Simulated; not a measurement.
## GdBi in the NiAs-type structure: what the numbers say

Method: PBE, scalar-relativistic; collinear spin; PAW, 420 eV, 8×8×6 k-mesh, Gaussian smearing of 0.05 eV. The datasets are the program's generated set soft_2.

This is a trial structure: such lanthanide and actinide compounds mostly take the rock-salt structure.

The relaxed structure (symmetry read at 0.01 Å). Symmetry: P6_3/mmc, No. 194, hexagonal system. Conventional cell: a = 4.493 Å, b = 4.493 Å, c = 7.748 Å, α = 90.00°, β = 90.00°, γ = 120.00°. Gd (site symmetry -3m) is surrounded by 6 Bi at 3.24 Å. Bi (site symmetry -6m2) has 6 Gd at 3.24 Å as nearest neighbours. (Shells end 15 % past the nearest neighbour.)

Problem. Should it be a metal or an insulator?

Solution. Formal charges Gd³⁺, Bi³⁻ leave Gd³⁺ with an open 4f⁷ shell. The run still finds no gap: within 0.1 eV of the Fermi level the projected states are 70 % Gd 5d, 28 % Bi 6p. Apart from the f shell, rare-earth antimonides and bismuthides of this kind are mostly semimetals, since the Gd 5d band overlaps the anion's p band.

Problem. What moment should the f shell carry?

Solution. Hund's first rule gives Gd³⁺ with 7 f electrons 7 unpaired spins, a spin moment of 7 μB; the run has 6.97 μB on Gd (atomic spheres) and 7.16 f electrons on orthogonalised orbitals. The moment is close to the ion's, so in this run the shell is localised and nearly fully polarised.

Problem. How ionic is it?

Solution. Bader charges against formal ones: Gd +1.43 (+3), Bi −1.43 (−3). The cations give up 48 % of the formal charge; Bader charges stay under formal ones because the anions' density reaches into the cations' basins, the more so the higher the formal charge and the softer the anion.

Problem. How stiff is it, in energy terms?

Solution. B0·V0 = 48.1 GPa × 33.85 Å³ = 10.17 eV/atom sets the scale: near the minimum ΔE ≈ ½ B0 V0 x², with x = V/V0 − 1, and a pressure of 0.5 GPa squeezes the volume by about 1 %. At the ends of the curve: x = −5.5 % predicts 15.2 meV/atom and the run gives 16.7; x = +10.0 % predicts 51.3 meV/atom and the run gives 43.4. The curve is steeper than the parabola on the compressed side and flatter on the expanded side: the bulk modulus rises with pressure.

All results together:

```
Volume                                                : 33.87 Å³/atom
Band gap                                              : zero (metallic)
Density of states at the Fermi level                  : about 0.1 states/(eV·atom) (so small a value isn't resolved on this mesh)
Magnetic state                                        : ferromagnetic
Site spin moments                                     : Gd 6.97; Bi -0.06 μB
Spin moment of the cell                               : 14.00 μB
Bader charges                                         : Gd 1.43; Bi -1.43 e
f electrons (orthogonalised atomic orbitals)          : Gd 7.16
Formation energy from the elements (0 K, uncorrected) : -0.86 eV/atom
Bulk modulus (Birch–Murnaghan)                        : 48 GPa
Pressure derivative B0′                               : 4.3
```

Without a U the 4f levels of Gd lie too near the Fermi level, so their share of the states there, and what hangs on it, is overstated. No spin–orbit coupling, a notable omission for heavy elements. The run wasn't fully tested for a lower electronic state. Site moments are of spin, integrated over atomic spheres.

Timing: 8 of the runs behind this (inputs of 4 atoms) took 69 s to 3 min of wall time each (median 97 s), on 2 threads of Arm Neoverse N1. Launch command: `dft run input.yaml --threads 2 --pin off --max-ram 2662MiB --backend cpu --events-out ev --progress --plain --runs-dir out`. The hosts were shared with other jobs. The program was a development build.
